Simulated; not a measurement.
A crystal relaxed with r2SCAN in a PAW code has space group Amm2 (No. 38) and a = 4.089 Å, b = 8.180 Å, c = 11.561 Å.

```json
{"atom": "Al", "site": "2a", "x": "0.0000", "y": "0.5000", "z": "0.5001"}
{"atom": "Al", "site": "4e", "x": "0.5000", "y": "0.2506", "z": "0.7501"}
{"atom": "In", "site": "2a", "x": "0.0000", "y": "0.5000", "z": "0.9992"}
{"atom": "Xx", "site": "2b", "x": "0.5000", "y": "0.5000", "z": "0.6250"}
{"atom": "Xx", "site": "4d", "x": "0.0000", "y": "0.2394", "z": "0.8697"}
{"atom": "Xx", "site": "2b", "x": "0.5000", "y": "0.5000", "z": "0.1361"}
```

The r2SCAN gap is indirect, 1.59 eV (Γ to T), below the direct gap of 1.63 eV at Γ. With HSE06 the valence top lies at Γ and the conduction bottom at T, 1.87 eV higher; the smallest vertical gap, at Γ, is 1.94 eV. PBE gives a direct gap of 1.17 eV at Γ. Meshes: r2SCAN 6×4×4, HSE06 4×2×2, PBE 6×4×4.

Q: Which element is Xx?
A. Sb
B. P
C. Bi
D. As

A: D. Xx is As: an ordered 8-atom cell of Al3InAs4 on the zincblende lattice (Amm2). Al is surrounded by 4 As at 2.47–2.50 Å; Al is surrounded by 4 As at 2.44–2.50 Å; In is surrounded by 4 As at 2.59–2.61 Å; As is surrounded by 4 Al at 2.50 Å; As is surrounded by 3 Al at 2.47 Å and 1 In at 2.61 Å; As is surrounded by 2 Al at 2.44 Å and 2 In at 2.59 Å.

The cell comes from a prototype generator: it can be a known phase or a hypothetical one. Spin polarisation is off.

Spin-orbit coupling is left out, which matters wherever the heavy atoms make up the band edges.

The meshes of the hybrids are coarse, so their gaps aren't converged to the digits shown.

Timing: 6 timed runs behind this (inputs of 8 atoms) needed 8.9 to 61 s of wall time each (median 30 s), on 4 threads of Intel Xeon Platinum 8488C (Sapphire Rapids). Of these: r2SCAN single point, 8.9 s; PBE band structure, 11 s; PBE relaxation, 24 s; r2SCAN relaxation, 37 s; HSE06 single point, 60 s. Each time covers all that its run computed. The hosts were shared, so the times are rough. The program was a development build.
